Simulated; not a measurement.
**Ionic part of the dielectric constant of BaMgF4, mode by mode**

Computed with an electronic-structure code, DFT PBE, scalar-relativistic, plane waves, PAW. Settings: 420 eV plane-wave cutoff, Γ-centred 4×4×4 mesh, fixed occupations. No spin polarisation. Phonons by linear response, acoustic sum rule imposed.

Space group I4_1/amd (No. 141), tetragonal, a = 8.013 Å, c = 7.278 Å. Ba has 8 F at 2.66–2.76 Å and 2 Mg at 3.64 Å; Mg has 4 F at 1.89 Å and 2 Ba at 3.64 Å; F has 1 Mg at 1.89 Å and 2 Ba at 2.66–2.76 Å.

The cell was found from a structure generator's guess, not taken from experiment. Spin–orbit coupling is left out, which matters for heavy elements.

The primitive cell has V = 233.67 Å³ and ε∞,zz = 2.026. Each polar mode adds Δε = (4.92064×10⁷/V)·S/ν² along z, with S its oscillator strength in e²/amu, ν in cm⁻¹ and V in Å³.

**Question.** From these modes, find each Δε and ε0,zz.
```tsv
ν (cm⁻¹)	S_zz (e²/amu)
157.44	0.3687
270.42	0.06531
553.02	0.604
```

**Answer.**
| ν (cm⁻¹) | Δε |
| --- | --- |
| 157.44 | 3.13 |
| 270.42 | 0.19 |
| 553.02 | 0.42 |

The sum is 3.74, so ε0,zz = 5.77; the run's tensor has 5.76.

**Question.** Where do the longitudinal modes lie for a wave vector along z?

**Answer.** At 223.03, 289.54, 614.85 cm⁻¹. The Lyddane–Sachs–Teller product Π(ν_LO/ν_TO)² = 2.84 agrees with ε0/ε∞ = 2.84.

The PBE phonon run behind this needed 4 min (wall time) on 3 threads of Intel Xeon 6975P-C (Granite Rapids), with a peak memory of 2.4 GiB. Launch command: `dft run input.yaml --threads 3 --pin off --max-ram 7680MiB --backend cpu --events-out ev --progress --plain --runs-dir out`. The host was shared, so the time is rough. The program was a development build.
